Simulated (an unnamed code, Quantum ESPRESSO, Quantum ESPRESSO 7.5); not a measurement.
# honeycomb SiC, 1 layer against a metal electrode

How does the Fermi level of honeycomb SiC, 1 layer move as charge is added against a counter-electrode?

Program: Quantum ESPRESSO 7.5. Level of theory: plane-wave DFT, PBE, GBRV ultrasoft pseudopotentials (geometry by the unnamed code with PAW datasets; geometry under PBE). Results are calculated unless marked as measured.

## Step 1: Starting point

The cell holds 2 atoms: 1 C and 1 Si. Cell: a = 3.100 Å, b = 3.100 Å, c = 16.000 Å, α = 90.0°, β = 90.0°, γ = 120.0°. It derives from SiC. Vacuum lies along c.

As a file:

```cif
data_structure
_symmetry_space_group_name_H-M 'P 1'
_symmetry_Int_Tables_number 1
_cell_length_a 3.1000
_cell_length_b 3.1000
_cell_length_c 16.0000
_cell_angle_alpha 90.000
_cell_angle_beta 90.000
_cell_angle_gamma 120.000
_cell_volume 133.16
loop_
_atom_site_label
_atom_site_type_symbol
_atom_site_fract_x
_atom_site_fract_y
_atom_site_fract_z
_atom_site_occupancy
C1 C 0.66667 0.33333 0.50000 1
Si2 Si 0.33333 0.66667 0.50000 1
```

This sheet is a model structure: its symmetry is held, and its stability is not tested here.

## Step 2: Relaxation with the unnamed code

The geometry comes first, from a plane-wave PAW code, so that the later runs on this slab share one structure.

The input, input.yaml:

```yaml
crystal:
  lattice:
    - [3.1, 0.0, 0.0]
    - [-1.55, 2.6846787517, 0.0]
    - [0.0, 0.0, 16.0]
  atoms:
    - { symbol: C, position: [0.6666666667, 0.3333333333, 0.5] }
    - { symbol: Si, position: [0.3333333333, 0.6666666667, 0.5] }
kpoints:
  mp_grid: { grid: [12, 12, 1] }
hamiltonian:
  xc: pbe
scf:
  occupations: { method: fermi_dirac, width: 0.05 }
  convergence: { dr2_threshold: 1.0e-08 }
efield:
  axis: 3
  dipole_correction: true
  ramp_position: 0.97
  ramp_width: 0.04
relax:
  f_tol: 0.01
  cell: { fix: [c, alpha, beta] }
output:
  write_potential: true
  write_density: true
  volumetric_format: npy
```

Launch:

```console
> dft run input.yaml --threads 2 --pin off --max-ram 4096MiB --backend cpu --events-out ev --progress --plain --runs-dir out
```

Numbers of over 12 decimals in the logs are rounded to 6 here.

Log:

```text
Warning: relax.cell: scf.convergence.dr2_threshold = 1e-8 eV is looser than the 2e-10 eV advised for a relaxation that steers and ends on the stress (1e-10 eV for each atom of the cell: 2). What an SCF threshold leaves in a stress goes as its square root, and in the free energy as the threshold itself, and one threshold admits the most on a small cell: [figures from the program's tests cut] Set scf.convergence.dr2_threshold to 2e-10 eV or tighter. The threshold is an SCF's pass mark: one that does not reach it within its budget of iterations ends unconverged, or closes short of it on a stop that the run arms, and scf.convergence.dr2_threshold's page says what that costs each kind of run
Engine: dft, x86_64-unknown-linux-gnu
Pseudopotentials: kind: paw
Pseudopotential: C, paw, valence charge 4, recommended cutoff 420 eV (normal), C.paw
Pseudopotential: Si, paw, valence charge 4, recommended cutoff 420 eV (normal), Si.paw
Functional definition: PBE
  parameter kappa = 0.804
  parameter beta = 0.066725
  exchange = pbe_x(kappa = kappa, mu = beta*pi^2/3)
  correlation = pbe_c(beta = beta)
Crystal: 2 atoms, lattice volume = 133.160 Å³
Basis set: ecut = 420 eV, 2573 PW (Γ), exchange–correlation on 48×48×216 points (8 copies of the dense FFT grid, shifted against one another)
Bands: 8, of which v1, the nominal top of the filled ones, is band 4 counted from 1 (3 counted from 0)
Symmetry: 6 space group operations
k-points: 19 of 144 (time reversal used)
Non-local potential: C, projectors of the file, l = 0: 2, l = 1: 2, l = 2: 1
Non-local potential: Si, projectors of the file, l = 0: 2, l = 1: 2, l = 2: 2
PAW form: soft (Blöchl's): semilocal exchange-correlation on the pseudo side does not see the compensation charge
PAW one-centre angular grid: C, 110 points (default); XC on 64 Gauss nodes
PAW one-centre angular grid: Si, 110 points (default); XC on 64 Gauss nodes
Initial density: superposition of atomic densities (neutral atoms: chi_scale 0, normalization atom), corrected by the library's trained network
Initial wavefunctions: pseudopotential atomic-orbital guess
Functional: x = pbe(κ = 0.804, μ = 0.219515), c = pbe(β = 0.066725)
SCF iter   1: F=—  HF=-886.151575 eV  |F-HF|=—  |Δ(HF+E_count)|=         —  Δρ=1.33e-3  dr2=2.45e-3  ethr=1.77e-3  p=0.000 e·Å  D=3.65e-4 V/Å  ΔV_dip=-0.01 eV  dr2_dipole=1.96e-7  V_vac-E_F(+/−)=3.92/3.93 eV  ⟨swp⟩=7.4  Hψ=1503  notcnv=0
efield: sawtooth ramp at fractional position 0.9700 (set: `efield.ramp_position`, or a place that a band, a saddle search or an elastic batch's reference lends), width 0.0400; the density the first Hamiltonian is built on has a dipole p = 0.000 e·Å; the dipole correction subtracts the counter field D = 3.65e-4 V/Å, which shifts the + side's vacuum level by -0.01 eV against the − side's; the planar-averaged density in the ramp window peaks in size at 3.1e-5 e/Å³
preconditioner: auto → none  [insulator: Δε(μ)=2.532 eV  Ē_g=11.380 eV  σ=0.050 eV  W_gap=1.00  n_scr=8 (ndim 8)  ℏωp=9.1 eV  f_vac=0.705  D(μ)=0.00/eV (n_scr^D=0)  ε∞_Penn≈1.6]
SCF iter   2: F=—  HF=-886.152491 eV  |F-HF|=—  |Δ(HF+E_count)|=   9.17e-4  Δρ=6.19e-4  dr2=5.30e-4  ethr=3.06e-5  p=0.000 e·Å  D=1.59e-7 V/Å  ΔV_dip=-0.00 eV  dr2_dipole=5.39e-8  V_vac-E_F(+/−)=3.85/3.85 eV  ⟨swp⟩=2.9  Hψ=432  notcnv=0
SCF iter   3: F=—  HF=-886.153002 eV  |F-HF|=—  |Δ(HF+E_count)|=   5.11e-4  Δρ=4.51e-4  dr2=3.19e-4  ethr=6.63e-6  p=0.000 e·Å  D=3.56e-4 V/Å  ΔV_dip=-0.01 eV  dr2_dipole=5.96e-7  V_vac-E_F(+/−)=3.78/3.79 eV  ⟨swp⟩=2.1  Hψ=294  notcnv=0
SCF iter   4: F=—  HF=-886.152960 eV  |F-HF|=—  |Δ(HF+E_count)|=   4.24e-5  Δρ=9.60e-5  dr2=9.30e-6  ethr=3.99e-6  p=-0.000 e·Å  D=-6.66e-5 V/Å  ΔV_dip=0.00 eV  dr2_dipole=3.04e-8  V_vac-E_F(+/−)=3.79/3.79 eV  ⟨swp⟩=2.6  Hψ=241  notcnv=0
SCF iter   5: F=—  HF=-886.153017 eV  |F-HF|=—  |Δ(HF+E_count)|=   5.75e-5  Δρ=3.21e-5  dr2=3.63e-6  ethr=1.16e-7  p=0.000 e·Å  D=3.08e-4 V/Å  ΔV_dip=-0.00 eV  dr2_dipole=5.08e-7  V_vac-E_F(+/−)=3.79/3.79 eV  ⟨swp⟩=2.2  Hψ=258  notcnv=0
SCF iter   6: F=—  HF=-886.153017 eV  |F-HF|=—  |Δ(HF+E_count)|=   7.08e-9  Δρ=1.62e-5  dr2=7.79e-7  ethr=4.54e-8  p=-0.000 e·Å  D=-1.28e-4 V/Å  ΔV_dip=0.00 eV  dr2_dipole=9.05e-8  V_vac-E_F(+/−)=3.79/3.79 eV  ⟨swp⟩=2.1  Hψ=195  notcnv=0
SCF iter   7: F=—  HF=-886.153017 eV  |F-HF|=—  |Δ(HF+E_count)|=   2.30e-8  Δρ=3.20e-6  dr2=1.48e-8  ethr=9.74e-9  p=-0.000 e·Å  D=-7.37e-6 V/Å  ΔV_dip=0.00 eV  dr2_dipole=3.57e-10  V_vac-E_F(+/−)=3.79/3.79 eV  ⟨swp⟩=2.5  Hψ=204  notcnv=0
SCF iter   8: F=-886.153017 eV  HF=-886.153017 eV  |F-HF|=7.30e-10  |Δ(HF+E_count)|=   2.65e-8  Δρ=2.58e-7  dr2=6.02e-11  ethr=1.25e-10  p=0.000 e·Å  D=8.64e-7 V/Å  ΔV_dip=-0.00 eV  dr2_dipole=2.54e-12  V_vac-E_F(+/−)=3.79/3.79 eV  ⟨swp⟩=9.1  Hψ=820  notcnv=0
SCF 1 converged in 8 iterations: F = -886.153017 eV  dr2 = 6.02e-11
  greatest PAW one-centre occupation: 0.651 electrons in one spin orbital (limit 2), on the C atom at site 0 (counted from 0), in its partial waves of l = 0
relax step   1: F+E_penalty+E_count = -886.15301729 eV  Δ(F+E_penalty+E_count) = +0.000e0 eV  max|allowed force component| = 3.857e-6 eV/Å  Δτ_max = 0.0000 Å  P = -0.106 GPa  Ω = 133.160 Å³  fix = [c, alpha, beta]  reactions: c -0.000 GPa  (8 SCF iters, accepted)
Crystal: 2 atoms, lattice volume = 133.017 Å³
Initial density: handed on by an earlier stage of this run
Initial wavefunctions: those handed on with the density
iter 1 solved again at ethr=7.10e-7 eV; its pass at ethr=3.10e-3 eV (dr2=5.68e-5 eV) is discarded
SCF iter   1: F=—  HF=-886.153141 eV  |F-HF|=—  |Δ(HF+E_count)|=         —  Δρ=1.70e-4  dr2=5.77e-5  ethr=7.10e-7  p=0.000 e·Å  D=8.64e-7 V/Å  ΔV_dip=-0.00 eV  dr2_dipole=5.75e-12  V_vac-E_F(+/−)=3.80/3.80 eV  ⟨swp⟩=1.2  Hψ=1304  notcnv=0
efield: sawtooth ramp at fractional position 0.9700 (set: `efield.ramp_position`, or a place that a band, a saddle search or an elastic batch's reference lends), width 0.0400; the density the first Hamiltonian is built on has a dipole p = 0.000 e·Å; the dipole correction subtracts the counter field D = 8.64e-7 V/Å, which shifts the + side's vacuum level by -0.00 eV against the − side's; the planar-averaged density in the ramp window peaks in size at 4.3e-8 e/Å³
preconditioner: auto → none  [insulator: Δε(μ)=2.546 eV  Ē_g=11.376 eV  σ=0.050 eV  W_gap=1.00  n_scr=8 (ndim 8)  ℏωp=9.1 eV  f_vac=0.703  D(μ)=0.00/eV (n_scr^D=0)  ε∞_Penn≈1.6]
[...]
Crystal: 2 atoms, lattice volume = 132.870 Å³
iter 1 solved again at ethr=7.55e-7 eV; its pass at ethr=3.10e-3 eV (dr2=6.04e-5 eV) is discarded
SCF iter   1: F=—  HF=-886.153217 eV  |F-HF|=—  |Δ(HF+E_count)|=         —  Δρ=1.76e-4  dr2=6.12e-5  ethr=7.55e-7  p=-0.000 e·Å  D=-1.06e-6 V/Å  ΔV_dip=0.00 eV  dr2_dipole=6.37e-11  V_vac-E_F(+/−)=3.79/3.79 eV  ⟨swp⟩=1.2  Hψ=1291  notcnv=0
efield: sawtooth ramp at fractional position 0.9700 (set: `efield.ramp_position`, or a place that a band, a saddle search or an elastic batch's reference lends), width 0.0400; the density the first Hamiltonian is built on has a dipole p = -0.000 e·Å; the dipole correction subtracts the counter field D = -1.06e-6 V/Å, which shifts the + side's vacuum level by +0.00 eV against the − side's; the planar-averaged density in the ramp window peaks in size at 4.6e-8 e/Å³
preconditioner: auto → none  [insulator: Δε(μ)=2.549 eV  Ē_g=11.382 eV  σ=0.050 eV  W_gap=1.00  n_scr=8 (ndim 8)  ℏωp=9.1 eV  f_vac=0.703  D(μ)=0.00/eV (n_scr^D=0)  ε∞_Penn≈1.6]
SCF iter   2: F=—  HF=-886.153239 eV  |F-HF|=—  |Δ(HF+E_count)|=   2.20e-5  Δρ=7.75e-5  dr2=7.86e-6  ethr=7.55e-7  p=0.000 e·Å  D=5.53e-6 V/Å  ΔV_dip=-0.00 eV  dr2_dipole=6.06e-11  V_vac-E_F(+/−)=3.78/3.78 eV  ⟨swp⟩=2.0  Hψ=224  notcnv=0
SCF iter   3: F=—  HF=-886.153237 eV  |F-HF|=—  |Δ(HF+E_count)|=   1.58e-6  Δρ=1.82e-5  dr2=2.80e-7  ethr=9.83e-8  p=0.000 e·Å  D=9.83e-7 V/Å  ΔV_dip=-0.00 eV  dr2_dipole=6.40e-12  V_vac-E_F(+/−)=3.79/3.79 eV  ⟨swp⟩=2.1  Hψ=218  notcnv=0
SCF iter   4: F=-886.153237 eV  HF=-886.153237 eV  |F-HF|=7.22e-10  |Δ(HF+E_count)|=   1.03e-7  Δρ=3.01e-6  dr2=5.11e-9  ethr=1.25e-10  p=0.000 e·Å  D=5.32e-6 V/Å  ΔV_dip=-0.00 eV  dr2_dipole=5.63e-11  V_vac-E_F(+/−)=3.79/3.79 eV  ⟨swp⟩=8.0  Hψ=955  notcnv=0
SCF 3 converged in 4 iterations: F = -886.153237 eV  dr2 = 5.11e-9
  greatest PAW one-centre occupation: 0.652 electrons in one spin orbital (limit 2), on the C atom at site 0 (counted from 0), in its partial waves of l = 0
relax step   3: F+E_penalty+E_count = -886.15323691 eV  Δ(F+E_penalty+E_count) = -7.533e-5 eV  max|allowed force component| = 5.006e-5 eV/Å  Δτ_max = 0.0000 Å  P = +0.000 GPa  Ω = 132.870 Å³  energy of the carried Pulay correction = +7.574e-5 eV  fix = [c, alpha, beta]  reactions: c +0.000 GPa  (4 SCF iters, accepted)
Initial wavefunctions: pseudopotential atomic-orbital guess (no wavefunctions were taken with the density)
iter 1 solved again at ethr=2.44e-6 eV; its pass at ethr=3.10e-3 eV (dr2=1.95e-4 eV) is discarded
SCF iter   1: F=—  HF=-886.153137 eV  |F-HF|=—  |Δ(HF+E_count)|=         —  Δρ=5.23e-6  dr2=1.62e-8  ethr=2.44e-6  p=0.000 e·Å  D=5.32e-6 V/Å  ΔV_dip=-0.00 eV  dr2_dipole=5.82e-11  V_vac-E_F(+/−)=3.79/3.79 eV  ⟨swp⟩=3.2  Hψ=1939  notcnv=0
efield: sawtooth ramp at fractional position 0.9700 (set: `efield.ramp_position`, or a place that a band, a saddle search or an elastic batch's reference lends), width 0.0400; the density the first Hamiltonian is built on has a dipole p = 0.000 e·Å; the dipole correction subtracts the counter field D = 5.32e-6 V/Å, which shifts the + side's vacuum level by -0.00 eV against the − side's; the planar-averaged density in the ramp window peaks in size at 4.6e-8 e/Å³
eigensolver tolerance schedule: the retry pair's looser diagonalisation over-reported the residual by 12018.39 of it (diagonalisation noise at an unbounded share of the residual, at the tolerance the schedule requests for it); recorded, not acted on — ethr = c·dr2/N_el stays at c = 1.0e-1
preconditioner: auto → none  [insulator: Δε(μ)=2.544 eV  Ē_g=11.376 eV  σ=0.050 eV  W_gap=1.00  n_scr=8 (ndim 8)  ℏωp=9.1 eV  f_vac=0.703  D(μ)=0.00/eV (n_scr^D=0)  ε∞_Penn≈1.6]
SCF iter   2: F=—  HF=-886.153175 eV  |F-HF|=—  |Δ(HF+E_count)|=   3.78e-5  Δρ=3.34e-6  dr2=1.55e-8  ethr=2.03e-10  p=-0.000 e·Å  D=-9.72e-7 V/Å  ΔV_dip=0.00 eV  dr2_dipole=5.37e-11  V_vac-E_F(+/−)=3.79/3.79 eV  ⟨swp⟩=4.1  Hψ=338  notcnv=0
SCF iter   3: F=-886.153175 eV  HF=-886.153175 eV  |F-HF|=5.65e-10  |Δ(HF+E_count)|=   2.84e-9  Δρ=1.86e-6  dr2=2.11e-9  ethr=1.25e-10  p=0.000 e·Å  D=2.53e-6 V/Å  ΔV_dip=-0.00 eV  dr2_dipole=8.59e-13  V_vac-E_F(+/−)=3.79/3.79 eV  ⟨swp⟩=8.3  Hψ=1153  notcnv=0
SCF 4 converged in 3 iterations: F = -886.153175 eV  dr2 = 2.11e-9
relax step   4: F+E_penalty+E_count = -886.15317527 eV  Δ(F+E_penalty+E_count) = +6.164e-5 eV  max|allowed force component| = 3.511e-5 eV/Å  Δτ_max = 0.0000 Å  P = -0.001 GPa  Ω = 132.870 Å³  fix = [c, alpha, beta]  reactions: c -0.000 GPa  stress off target by 9.04e-4 GPa on what of the cell is left free  SCF on the basis re-selected at this cell (its energy is not comparable with the rows above)  (3 SCF iters)
basis re-selected at this cell: Δ(F+E_penalty+E_count) = +6.164e-5 eV, ΔP = -0.001 GPa vs the last step (what re-selecting the basis moved, of the pressure what is left beyond the Pulay correction that the steps carried, after the strain that the cell walked since its last selection, with what the two solves' SCF thresholds leave and, on support functions, any second-order correction that the steps lacked; it is no m [...]
SCF converged after 3 iterations
Free energy (F): -886.153175 eV
Harris-Foulkes:  -886.153175 eV  (|F-HF|=5.65e-10)
Internal energy: -886.153175 eV  (E = F + TS)
E sigma→0 (E₀):  -886.153175 eV
Fermi energy:    -1.509569 eV
Dipole field:    D = 0.000001 V/Å  (p = 0.000001 e·Å, saw-weighted, corrected)
Work function:   Φ+ = 3.7854 eV   Φ− = 3.7855 eV
Levels:          The Fermi level and band energies are counted from a zero that moves with the ramp; work functions are not
--- Per-component energies (eV) ---
  E_band       = -66.894074
  E_kinetic    = 131.424137
  E_local      = -1577.097342  (includes V_loc(G=0)·N_el)
  E_nonlocal   = 52.682012
  E_hartree    = 720.806621
  E_xc         = -103.405793
  E_vxc        = -106.392997  (∫ρ·V_xc dr)
  E_paw        = -612.031879  (= ΣΔE_a)
  E_vpaw       = -9.122972  (= ΣTr[D̂ρ^β])
  E_aug_tail   = 0.000014  (compensation charges beyond the density's cutoff)
  E_efield     = 0.000000  (sawtooth field / dipole correction)
  E_vefield    = -0.000001  (∫n·V_field dr)
  E_ewald      = 501.469055
  E_smearing   = -0.000000  (= −TS)
  E_closure    = 0.000000  (closes the sum)
  Σ components = -886.153175   (vs F -886.153175, Δ=0.00e0)
--- Forces (eV/Å), atoms counted from 1 ---
  atom   1  C      0.00000000     0.00000000     0.00003665
  atom   2  Si     0.00000000    -0.00000000    -0.00003357
  max |Σ_I F_I| component: 3.08e-6 eV/Å
--- Stress (GPa, compression-positive) ---
       -0.000904       0.000000       0.000000
       -0.000000      -0.000904       0.000000
        0.000000       0.000000      -0.000038
  P = ⅓ Tr σ = -0.0006 GPa (-0.006 kbar)
--- Band table (eV; the first three rows and the last of 19) ---
  k-point 0: bands = ["-16.4399", "-6.5148", "-4.0878", "-4.0878", "0.3071", "2.0208", "2.3597", "3.5449"]
  k-point 1: bands = ["-16.3257", "-6.3953", "-4.5894", "-4.2235", "0.4971", "2.1483", "2.5170", "3.7043"]
  k-point 2: bands = ["-15.9871", "-6.0403", "-5.7916", "-4.5596", "0.9364", "2.5006", "2.8912", "3.5563"]
  k-point 18: bands = ["-12.9008", "-10.0221", "-8.4069", "-2.7544", "-0.1959", "4.1595", "4.4677", "6.0495"]
--- Relaxed structure (3 steps of the walk, 3 accepted, 1 SCFs on fresh bases) ---
  F+E_penalty+E_count = -886.15317527 eV   max|allowed force component| = 3.511e-5 eV/Å   (the final SCF, on the basis selected at the relaxed cell)
  cell:  # Å, volume = 132.8704 Å³
    - [3.096626, 0, 0]
    - [-1.548313, 2.681757, 0]
    - [0, 0, 16.0]
  atoms:
    - { symbol: C, position: [0.666667, 0.333333, 0.500000] }
    - { symbol: Si, position: [0.333333, 0.666667, 0.500000] }
```

Elapsed: 4 s, on 2 threads of Intel Xeon Platinum 8559C (Emerald Rapids), shared host; peak memory 0.43 GiB; 6.4 s of CPU time.

Relaxation path:

```
step  energy less that of the first step (eV)  largest force component (eV/Å)  pressure (GPa)  volume (Å³)
   1                                   0.0000                          0.0000           -0.11       133.16
   2                                  -0.0001                          0.0000           -0.05       133.02
   3                                  -0.0002                          0.0001            0.00       132.87
  4*                                  -0.0002                          0.0000            0.00       132.87
```

Relaxation steps marked * repeat the geometry before them on a plane-wave basis chosen anew for their cell, so energy and pressure can jump there.

```
cell as run  before  after  change
      a (Å)   3.100  3.097  -0.1 %
      b (Å)   3.100  3.097  -0.1 %
```

The relaxed structure:

```xyz
2
Lattice="3.0966 0.0000 0.0000 -1.5483 2.6818 0.0000 0.0000 0.0000 16.0000" Properties=species:S:1:pos:R:3
C     1.5483    0.8939    8.0000
Si    0.0000    1.7878    8.0000
```

This step gave:

| Item | Value |
| --- | --- |
| free energy | -886.1532 eV |
| Fermi energy | -1.510 eV |
| gap by band count | 2.544 eV |
| symmetry operations | 6 |
| dipole along the normal | 7.34e-7 e·Å |
| vacuum level at the upper face over a Fermi level inside the gap | 3.785 eV |
| vacuum level at the lower face over a Fermi level inside the gap | 3.785 eV |

(Part 1 of 5 ends here.)

[Logs are printed without paths, hosts, clocks, repeated set-up lines and the standing remarks that a program may print on its own settings, such as how far it seeks lower states.]

[Hosts, paths, dates, database ids (printed as entryN), source tags and the programs' standing remarks are cut or masked in the printed files.]

[Maps of the electrostatic potential energy from the unnamed code leave out the sawtooth potential of an applied field or a dipole correction, so their vacuum need not be flat; planar profiles and work functions include it.]
